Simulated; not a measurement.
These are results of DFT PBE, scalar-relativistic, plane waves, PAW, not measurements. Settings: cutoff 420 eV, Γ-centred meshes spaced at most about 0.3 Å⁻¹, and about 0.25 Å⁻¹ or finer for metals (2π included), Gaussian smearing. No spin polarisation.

These are static total energies at zero pressure.

Question: Which of these relaxed structures of Si2BiTe2 is the lowest in energy?
A.

```
Si Bi Te
1.0
     4.07633    0.00000    0.00000
    -2.03816    3.53020    0.00000
     0.00000    0.00000   10.15336
Si Bi Te
2 1 2
Cartesian
  2.0382 1.1767 5.4074
  0.0000 2.3535 4.7460
  0.0000 0.0000 0.0000
  2.0382 1.1767 8.0342
  0.0000 2.3535 2.1192
```

B.

```
Si Bi Te
1.0
     4.39994    0.00000    0.00000
     0.00000    4.39994    0.00000
     0.00000    0.00000   10.76073
Si Bi Te
2 1 2
Direct
  0.50000 0.50000 0.76966
  0.50000 0.50000 0.23034
  0.50000 0.50000 0.50000
  0.00000 0.00000 0.50000
  0.50000 0.50000 0.00000
```

Answer: A. The other, B, lies 0.82 eV/atom higher. Forms: A P-3m1; B P4/mmm. A holds Si–Si nets (shortest 2.44 Å); in B the shortest Si–Si distance is 4.40 Å. Both come from invented guesses. Even the lowest of the cells shown lies +0.11 eV/atom against the elements.

Spin–orbit coupling, which can matter for Bi and Te, is left out. In P-3m1, P4/mmm an odd number of electrons in the primitive cell allows no gap without spin; a larger cell or a magnetic state could open one. Cells relaxed within their symmetry can be saddle points. Some types were kept out of the candidates beforehand, so the set may lack a known form.
